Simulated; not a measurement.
# Al3GaN4: the band gap up the ladder of functionals

One table from this session's results is given with a row withheld; the runs are named, their logs left out.

Program: an electronic-structure code. PAW datasets, plane waves. The calculation is spin-unpolarised, and the structure need not be a phase that has been made.

### Starting point

The cell was relaxed beforehand with r2SCAN.

The symmetry is I-42m (No. 121, tetragonal); a = 4.402 Å, c = 8.800 Å in the conventional setting, 10.66 Å³ an atom. Al has 4 N at 1.89 Å; N has 3 Al at 1.89 Å and 1 Ga at 1.95 Å; Ga has 4 N at 1.95 Å.

The structure in full:

```cif
data_structure
_symmetry_space_group_name_H-M 'I-42m'
_symmetry_Int_Tables_number 121
_cell_length_a 4.4017
_cell_length_b 4.4017
_cell_length_c 8.7996
_cell_angle_alpha 90.000
_cell_angle_beta 90.000
_cell_angle_gamma 90.000
_cell_volume 170.49
loop_
_atom_site_label
_atom_site_type_symbol
_atom_site_symmetry_multiplicity
_atom_site_Wyckoff_symbol
_atom_site_fract_x
_atom_site_fract_y
_atom_site_fract_z
_atom_site_occupancy
Al1 Al 4 d 0.00000 0.50000 0.25000 1
N1 N 8 i 0.24356 0.75644 0.37222 1
Al2 Al 2 b 0.50000 0.50000 0.00000 1
Ga1 Ga 2 a 0.00000 0.00000 0.00000 1
```

The first run:

input.yaml

```yaml
crystal:
  lattice:
    - [-2.2008446411, 2.2008446411, 4.3998021885]
    - [2.2008446411, -2.2008446411, 4.3998021885]
    - [2.2008446411, 2.2008446411, -4.3998021885]
  atoms:
    - { symbol: Al, position: [0.75, 0.25, 0.5] }
    - { symbol: "N", position: [0.1286605826, 0.6157752718, 0.0] }
    - { symbol: Al, position: [0.5, 0.5, 0.0] }
    - { symbol: "N", position: [0.8713394174, 0.8713394174, 0.4871146893] }
    - { symbol: Al, position: [0.25, 0.75, 0.5] }
    - { symbol: "N", position: [0.6157752718, 0.1286605826, 0.0] }
    - { symbol: Ga, position: [0.0, 0.0, 0.0] }
    - { symbol: "N", position: [0.3842247282, 0.3842247282, 0.5128853107] }
kpoints:
  mp_grid: { grid: [8, 8, 8] }
  band_path:
    path:
      - [[0.0, 0.0, 0.0], [-7.955535459493e-18, 7.955535459493e-18, 0.5], [0.25, 0.25, 0.25], [-4.503700363075e-17, 0.5, 4.503700363075e-17], [0.0, 0.0, 0.0], [0.5, 0.5, -0.5], [0.3125536245234, 0.6874463754766, -0.3125536245234]]
      - [[-0.3125536245234, 0.3125536245234, 0.3125536245234], [0.0, 0.0, 0.0]]
      - [[-7.955535459493e-18, 7.955535459493e-18, 0.5], [-0.1251072490468, 0.1251072490468, 0.5]]
      - [[0.5, 0.5, -0.1251072490468], [0.5, 0.5, -0.5]]
    npoints: 10
hamiltonian:
  xc: pbe
scf:
  occupations: { method: fermi_dirac, width: 0.02 }
  n_extra_bands: 6
output:
  forces: true
  stress: true
  eigenvalues: true
```

Command:

```bash
dft run input.yaml --threads 4 --pin off --max-ram 6451MiB --backend cpu --events-out ev --progress --plain --runs-dir out
```

Among the steps run: PBE bands along the symmetry lines; r2SCAN; HSE06; PBE+SOC at the same geometry; PBE0 at the same geometry.

One table of the session follows, with a row left open; its other results are not shown here.

```
  level  gap (eV)
    PBE      3.41
 r2SCAN      3.98
  HSE06      4.61
PBE+SOC      3.40
   PBE0         ?
```

**Question.** Estimate the row for PBE0.

The run gave: gap (eV): 5.34. In the column «gap (eV)» it is the highest.

Meshes: PBE 8×8×8, r2SCAN 8×8×8, HSE06 6×6×6, PBE+SOC 8×8×8, PBE0 6×6×6

Against HSE06, PBE is short by 1.20 eV, at 74 % of it, and r2SCAN 86 %. PBE0 lies 0.73 eV above HSE06, which differs from it by screening the long-range exchange.

Caveats from the session: Warnings in the runs' records: stress scf threshold loose, stress exchange threshold loose.

Time and hardware: 5 timed runs behind this (inputs of 8 atoms) took 5.5 s to 2.2 min of wall time each (median 23 s), on 4 threads of Arm Neoverse V2. For example: PBE band structure, 5.5 s; r2SCAN single point, 10 s; HSE06 single point, 2.2 min; PBE0 single point, 2.2 min. Each time covers all that its run computed. The hosts were shared, so the times are rough. The program was a development build.
